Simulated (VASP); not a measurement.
# VASP 6.6.1 run: CsCl

INCAR

```
ISMEAR = -1
ENCUT = 520
EDIFF = 1E-7
NELM = 69
LASPH = .TRUE.
NBANDS = 15
ISIF = 2
LWAVE = .FALSE.
LREAL = .FALSE.
PREC = Accurate
SIGMA = 0.02
LCHARG = .FALSE.
NSW = 0
GGA = RE
IBRION = -1
```

KPOINTS

```
KPOINTS created by Atomic Simulation Environment
0
Gamma
6 6 6
0 0 0
```

POSCAR

```
Cs Cl
 1.0000000000000000
     0.0000000000000000    3.4553590948999999    3.5157281155000000
     3.4553590948999999    0.0000000000000000    3.5157281155000000
     3.4553590948999999    3.4553590948999999    0.0000000000000000
 Cs  Cl
   1   1
Cartesian
  0.0000000000000000  0.0000000000000000  0.0000000000000000
  3.4553590948999995  3.4553590948999995  3.5157281154999995
```

The recommended PBE PAW datasets give the neutral cell 16 valence electrons.

Command

```
mpirun -np 1 vasp_std
```

OSZICAR

```
N       E                     dE             d eps       ncg     rms          rms(c)
DAV:   1     0.959362745808E+02    0.95936E+02   -0.65964E+03   900   0.898E+02
DAV:   2     0.161728365530E+01   -0.94319E+02   -0.85457E+02  1355   0.161E+02
DAV:   3    -0.659835794241E+01   -0.82156E+01   -0.81712E+01  1173   0.510E+01
DAV:   4    -0.668402214089E+01   -0.85664E-01   -0.85650E-01  1089   0.640E+00
DAV:   5    -0.668512730222E+01   -0.11052E-02   -0.11051E-02  1215   0.747E-01    0.265E+00
DAV:   6    -0.625658380192E+01    0.42854E+00   -0.59255E-01  1089   0.397E+00    0.201E+00
DAV:   7    -0.623744703718E+01    0.19137E-01   -0.20901E-01  1159   0.224E+00    0.133E+00
DAV:   8    -0.626809362734E+01   -0.30647E-01   -0.29504E-02   907   0.115E+00    0.273E-01
DAV:   9    -0.627054319681E+01   -0.24496E-02   -0.45055E-03  1089   0.355E-01    0.147E-01
DAV:  10    -0.627278495169E+01   -0.22418E-02   -0.25224E-03   900   0.322E-01    0.476E-02
DAV:  11    -0.627284082670E+01   -0.55875E-04   -0.11846E-04  1117   0.693E-02    0.207E-02
DAV:  12    -0.627286226353E+01   -0.21437E-04   -0.47027E-05   900   0.511E-02    0.144E-03
DAV:  13    -0.627286282227E+01   -0.55873E-06   -0.74790E-07  1187   0.559E-03    0.238E-03
DAV:  14    -0.627286321054E+01   -0.38828E-06   -0.10125E-06   900   0.829E-03    0.758E-04
DAV:  15    -0.627286314498E+01    0.65560E-07   -0.35356E-08   814   0.157E-03
   1 F= -.62728631E+01 E0= -.62728631E+01  d E =-.664271E-12
```

From OUTCAR

```
k-points           NKPTS =     30   k-points in BZ     NKDIM =     30   number of bands    NBANDS=     15

   NELECT =      16.0000    total number of electrons

   dimension x,y,z NGX =    40 NGY =   40 NGZ =   36
   dimension x,y,z NGXF=    80 NGYF=   80 NGZF=   72

  energy-cutoff  :      520.00
  volume of cell :       83.95
      direct lattice vectors                 reciprocal lattice vectors
     0.000000000  3.455359095  3.515728115    -0.144702761  0.144702761  0.142218051
     3.455359095  0.000000000  3.515728115     0.144702761 -0.144702761  0.142218051
     3.455359095  3.455359095  0.000000000     0.144702761  0.144702761 -0.142218051

 k-points in reciprocal lattice and weights: KPOINTS created by Atomic Simulation Env
   0.00000000  0.00000000  0.00000000       0.005
   0.16666667  0.00000000  0.00000000       0.037
   0.33333333  0.00000000  0.00000000       0.037
   0.50000000  0.00000000  0.00000000       0.019
   0.16666667  0.16666667  0.00000000       0.009
   0.33333333  0.16666667  0.00000000       0.037
   0.50000000  0.16666667  0.00000000       0.037
  -0.33333333  0.16666667  0.00000000       0.037
   ...

 E-fermi :  -0.8180

 k-point     1 :       0.0000    0.0000    0.0000
  band No.  band energies     occupation
      1     -20.2972      2.00000
      2     -13.2633      2.00000
      3      -7.0240      2.00000
      4      -7.0240      2.00000
      5      -7.0182      2.00000
      6      -1.4034      2.00000
      7      -1.3693      2.00000
      8      -1.3693      2.00000
      9       3.9299      0.00000
     10       5.7687      0.00000
     11       5.8642      0.00000
     12       5.8642      0.00000
     13       6.6543      0.00000
     14       6.7412      0.00000
     15       9.9416      0.00000

 k-point     2 :       0.1667    0.0000    0.0000
  band No.  band energies     occupation
      1     -20.2880      2.00000
      2     -13.2802      2.00000
      3      -7.0477      2.00000
      4      -7.0248      2.00000
      5      -7.0243      2.00000
      6      -1.5610      2.00000
      7      -1.4823      2.00000
      8      -1.4694      2.00000
      9       4.5002      0.00000
     10       5.7566      0.00000
     11       6.1120      0.00000
     12       6.1653      0.00000
     13       7.0495      0.00000
     14       7.1483      0.00000
     15      10.8206      0.00000

 k-point     3 :       0.3333    0.0000    0.0000
  band No.  band energies     occupation
      1     -20.2695      2.00000
      2     -13.3142      2.00000
      3      -7.0994      2.00000
      4      -7.0333      2.00000
      5      -7.0245      2.00000
      6      -1.8651      2.00000
      7      -1.6575      2.00000
      8      -1.6545      2.00000
      9       5.6005      0.00000
     10       6.0701      0.00000
     11       6.9169      0.00000
     12       6.9571      0.00000
     13       8.0746      0.00000
     14       8.1938      0.00000
     15      10.8609      0.00000

 ...

  Total        1.0380631      1.0380631      0.7546502      0.0000000     -0.0000000      0.0000000
  in kB       19.8108311     19.8108311     14.4020596      0.0000000     -0.0000000      0.0000000
  external PRESSURE =      18.0079073 kB  Pullay stress =       0.0000000 kB

 POSITION                                       TOTAL-FORCE (eV/Angst)
 -----------------------------------------------------------------------------------
      0.00000      0.00000      0.00000         0.000000      0.000000      0.000000
      3.45536      3.45536      3.51573         0.000000      0.000000      0.000000
 -----------------------------------------------------------------------------------
    total drift:                                0.000000     -0.000000      0.000000

  FREE ENERGIE OF THE ION-ELECTRON SYSTEM (eV)
  ---------------------------------------------------
  free  energy   TOTEN  =        -6.2728631450 eV

  energy  without entropy=       -6.2728631450  energy(sigma->0) =       -6.27286314
```

It converged. Results: gap between bands v and c on the k mesh 5.27 eV; least direct gap on the k mesh 5.30 eV; pressure 1.8 GPa. Band v is the last that the valence electrons fill when counted band by band, and c is the next.

On sound settings PBE gives a gap of 4.96 eV on its mesh and a pressure of 0.8 GPa for the intended cell.

The run took about 44 s on one core of a shared host (Intel Xeon Platinum 8488C) and held 0.23 GiB at most.
